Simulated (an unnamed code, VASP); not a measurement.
# InP in VASP and in the unnamed code

```
CELL_PARAMETERS angstrom
4.20248 0.00000 0.00000
-2.10124 3.63946 0.00000
0.00000 0.00000 28.00000
ATOMIC_POSITIONS crystal
In 0.33333 0.66667 0.50900
P 0.66667 0.33333 0.49100
```

The cell was built by a generator and needn't be a form met in nature.

Alike in both runs: functional PBE; dispersion D3(BJ); k mesh 9 × 9 × 1; occupations gaussian, width 0.02 eV; no spin polarisation.

The unnamed code relaxed the structure, and its values are those at the end. VASP's run is a single point on that final structure, the one shown.

|  | VASP | unnamed code |
| --- | --- | --- |
| version | VASP 6.6.1 | unnamed code |
| potentials or method | VASP PAW PBE potentials, release 64 (In_d, P) | scalar-relativistic, plane waves, PAW |
| plane-wave cutoff (eV) | 520 | 420 |
| valence electrons in the cell | 18 | 18 |

```csv
,VASP,unnamed code,unnamed code less VASP
gap on the k mesh at the Fermi level (eV),1.16,1.14,-0.014
least direct gap on the mesh (eV),1.32,1.32,0.000
```

Caveats: spin-orbit coupling is left out, which moves the levels of the heavy elements.
